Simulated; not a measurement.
Method: DFT PBE, scalar-relativistic, plane waves, PAW. Settings: cutoff 420 eV, Γ-centred meshes spaced at most about 0.3 Å⁻¹, and about 0.25 Å⁻¹ or finer for metals (2π included), Gaussian smearing. No spin polarisation.

These are static total energies at zero pressure.

Two relaxed structures of Rb₃Ag:

A.

```cif
data_structure
_symmetry_space_group_name_H-M 'P-6m2'
_symmetry_Int_Tables_number 187
_cell_length_a 5.0150
_cell_length_b 5.0150
_cell_length_c 12.9131
_cell_angle_alpha 90.000
_cell_angle_beta 90.000
_cell_angle_gamma 120.000
_cell_volume 281.25
loop_
_atom_site_label
_atom_site_type_symbol
_atom_site_symmetry_multiplicity
_atom_site_Wyckoff_symbol
_atom_site_fract_x
_atom_site_fract_y
_atom_site_fract_z
_atom_site_occupancy
Rb1 Rb 2 i 0.66667 0.33333 0.82793 1
Rb2 Rb 1 d 0.33333 0.66667 0.50000 1
Ag1 Ag 1 a 0.00000 0.00000 0.00000 1
```

B.

```cif
data_structure
_symmetry_space_group_name_H-M 'Pm-3n'
_symmetry_Int_Tables_number 223
_cell_length_a 7.6745
_cell_length_b 7.6745
_cell_length_c 7.6745
_cell_angle_alpha 90.000
_cell_angle_beta 90.000
_cell_angle_gamma 90.000
_cell_volume 452.02
loop_
_atom_site_label
_atom_site_type_symbol
_atom_site_symmetry_multiplicity
_atom_site_Wyckoff_symbol
_atom_site_fract_x
_atom_site_fract_y
_atom_site_fract_z
_atom_site_occupancy
Rb1 Rb 6 c 0.00000 0.50000 0.25000 1
Ag1 Ag 2 a 0.00000 0.00000 0.00000 1
```

**Question.** Which is lower in energy, and by how much?

**Answer.** A is lower, by 65 meV/atom. A has space group P-6m2 (No. 187), 70.3 Å³/atom and no gap on its mesh; B has the A15 type, space group Pm-3n (No. 223), 56.5 Å³/atom and no gap. Counting all near atoms (those within 1.25 times the shortest distance at each site; a plus sign parts nearer from farther groups; a slash parts the counts of unlike sites), A has Rb 3+1/12, Ag 6 and B has Rb 2+12, Ag 12. The lower one is the more open, so pressure narrows the difference. Even the lower one lies +0.08 eV/atom against the reference forms of the elements (uncorrected), so neither is stable at this level. In A, Rb on a site of symmetry 3m is surrounded by 3 Ag at 3.65 Å, 1 Rb at 4.44 Å and 9 Rb at 5.01–5.13 Å; around Rb on a site of symmetry -6m2 lie 12 Rb at 5.01–5.13 Å; Ag is surrounded by 6 Rb at 3.65 Å. In B, around Rb lie 2 Rb at 3.84 Å, 4 Ag at 4.29 Å and 8 Rb at 4.70 Å; Ag has 12 Rb at 4.29 Å. Both come from invented guesses. Shaken at random and relaxed again, A came back. The lowest form computed isn't among them: it has the AlF3 type, space group R-3c (No. 167), 70.1 Å³/atom and lies 24 meV/atom below the best shown.

Cells without such a test can be saddle points. Some structure types and database cells were kept out of the candidates from the start, so a known form may be missing.
